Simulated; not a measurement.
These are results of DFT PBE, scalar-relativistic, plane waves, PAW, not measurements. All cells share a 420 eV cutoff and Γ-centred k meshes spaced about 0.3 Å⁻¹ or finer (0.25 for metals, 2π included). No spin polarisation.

Relaxed structures of TaGeW6, with energies over the first row. Coordination counts Ta or W atoms around Ge (for each partner element, those within 1.25 times its shortest distance or 1.15 times the sum of covalent radii, where it is the nearest in units of that sum or under 1.3; a plus sign parts groups by distance over the sum of covalent radii).

| # | form | sites | V (Å³/atom) | coordination | ΔE (meV/atom) |
| --- | --- | --- | --- | --- | --- |
| 1 | P4/mmm | Ta 1a; Ge 1c; W 4k, 2f | 16.2 | Ge 8+4 | 0 |
| 2 | Pm-3 | Ta 1b; Ge 1a; W 6f | 16.3 | Ge 12 | 2 |

A further structure, relaxed alike:

```cif
data_structure
_symmetry_space_group_name_H-M 'P4mm'
_symmetry_Int_Tables_number 99
_cell_length_a 3.2477
_cell_length_b 3.2477
_cell_length_c 12.2802
_cell_angle_alpha 90.000
_cell_angle_beta 90.000
_cell_angle_gamma 90.000
_cell_volume 129.52
loop_
_atom_site_label
_atom_site_type_symbol
_atom_site_symmetry_multiplicity
_atom_site_Wyckoff_symbol
_atom_site_fract_x
_atom_site_fract_y
_atom_site_fract_z
_atom_site_occupancy
Ta1 Ta 1 a 0.00000 0.00000 0.00622 1
Ge1 Ge 1 b 0.50000 0.50000 0.13023 1
W1 W 1 b 0.50000 0.50000 0.62291 1
W2 W 1 a 0.00000 0.00000 0.75133 1
W3 W 1 a 0.00000 0.00000 0.24491 1
W4 W 1 b 0.50000 0.50000 0.36944 1
W5 W 1 b 0.50000 0.50000 0.87746 1
W6 W 1 a 0.00000 0.00000 0.49749 1
```

Problem. Where does it fall in the ranking, and at what energy?

Solution. It is the lowest, 69 meV/atom below row 1, with space group P4mm (No. 99) and 16.2 Å³/atom. Counting Ta or W atoms around Ge, this cell has Ge 10 and row 1 has Ge 8+4. Ta has 4 Ge at 2.76 Å, 5 W at 2.79–2.93 Å, 1 W at 3.13 Å and 4 Ta at 3.25 Å; Ge is surrounded by 4 W at 2.69 Å, 4 Ta at 2.76 Å, 1 W at 2.94 Å, 1 W at 3.10 Å and 4 Ge at 3.25 Å; W on its first site is surrounded by 8 W at 2.77–2.79 Å and 6 W at 3.11–3.25 Å; W on its second site is surrounded by 8 W at 2.77–2.79 Å, 5 W at 3.12–3.25 Å and 1 Ta at 3.13 Å; 4 more sites not described.

Even the lowest cell shown lies +0.09 eV/atom against the elements' standard structures at this level. The k mesh leaves some 4 meV/atom of noise in the energy of each metallic cell. Spin–orbit coupling, which can matter for Ta and W, is left out. With atoms moved at random, row 1, row 2 and the further cell came back. Some structure types and database cells were kept out of the candidates from the start, so a known form may be missing.

Wall times, where recorded: PBE cell relaxation (3 runs, 8 atoms), 62 s to 5 min each on one thread; PBE phonon run, 35 min on 3 threads. They ran on Arm Neoverse V2. Launch command of the longest: `dft run input.yaml --threads 3 --pin off --max-ram 7680MiB --backend cpu --events-out ev --progress --plain --runs-dir out`. Each time covers all that its run computed. The hosts were shared, so the times are rough. The program was a development build.
